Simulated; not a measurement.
Competing defect configurations in monoclinic HfO2, charge 0

Calculated with an electronic-structure code (density functional theory, PAW, plane waves); no spin–orbit coupling unless a column names it. Supercell Hf32O65, charge 0, a = 10.192 Å, b = 10.353 Å, c = 10.541 Å, α = 90.00°, β = 99.61°, γ = 90.00°, the single k point (¼, ¼, ¼) without its symmetry partners. All starts hold the same atoms, so total energies compare directly. Each was relaxed with PBEsol in a fixed cell; other functionals are single points on PBEsol atoms.

Starts (places in fractions of the cell):
- start 1: O started at a second open point at (0.560, 0.270, 0.513)
- start 2: O started in the widest void at (0.556, 0.282, 0.501)
- start 3: an added O started as a split pair with an O atom at (0.464, 0.419, 0.580)
- start 4: O started midway between two neighbours at (0.413, 0.345, 0.613)
- start 5: O started on a Hf site and Hf started in the widest void, 2.78 Å apart on the ideal sites at (0.639, 0.521, 0.604; 0.556, 0.282, 0.501)

Problem. Which start is likely to end lowest, and by about how much?

Solution. All starts ended in one structure, by their energies and neighbours.

```
  start  PBEsol energy above the lowest (eV)  r²SCAN energy above the lowest (eV)  HSE06 energy above the lowest (eV)  moment (μB; PBEsol, HSE06)       nearest atoms at the end (Å)
start 1                                 0.00                                 0.00                                0.00                 0 (no spin)   O 1.48, Hf 2.18, Hf 2.26, O 2.49
start 2                                 0.00                                 0.00                                0.00                 0 (no spin)  O 1.48, Hf 2.15, Hf 2.21, Hf 2.25
start 3                                 0.00                                 0.00                                0.00                 0 (no spin)  O 1.48, Hf 2.18, Hf 2.26, Hf 2.48
start 4                                 0.00                                 0.00                                0.00                 0 (no spin)  O 1.48, Hf 2.15, Hf 2.21, Hf 2.25
start 5                                 0.00                                 0.00                                0.00                 0 (no spin)  O 1.48, Hf 2.15, Hf 2.21, Hf 2.25
```

In start 1, start 2, start 5 an atom moved over 1.2 Å, so the end is another structure than the start's name says. All ends ran without spin; a pair of light atoms that share a site can have a triplet below.

Nearest atoms count from the first placed atom, else from the first vacant site. Each end is a point of small forces, not tested as a minimum, and a lower structure may exist that no start reached.

Cost: 15 timed runs behind this (inputs of 97 atoms) needed 5 to 83 s of wall time each (median 27 s), on one NVIDIA GB200 or GB300 GPU, with 8 threads of Arm Neoverse V2. For example: r2SCAN single point (5 runs), 5 to 8.6 s each; PBEsol relaxation (4 runs), 24 to 46 s each; HSE06 single point (5 runs), 53 to 83 s each. Launch command of the longest: `dft run in.yaml --threads 8 --pin off --max-ram 118750MiB --runs-dir r --events-out ev --progress --plain --backend cuda --devices 0,`. This isn't a like-for-like benchmark. The hosts were shared, so the times are rough. The program was a development build.
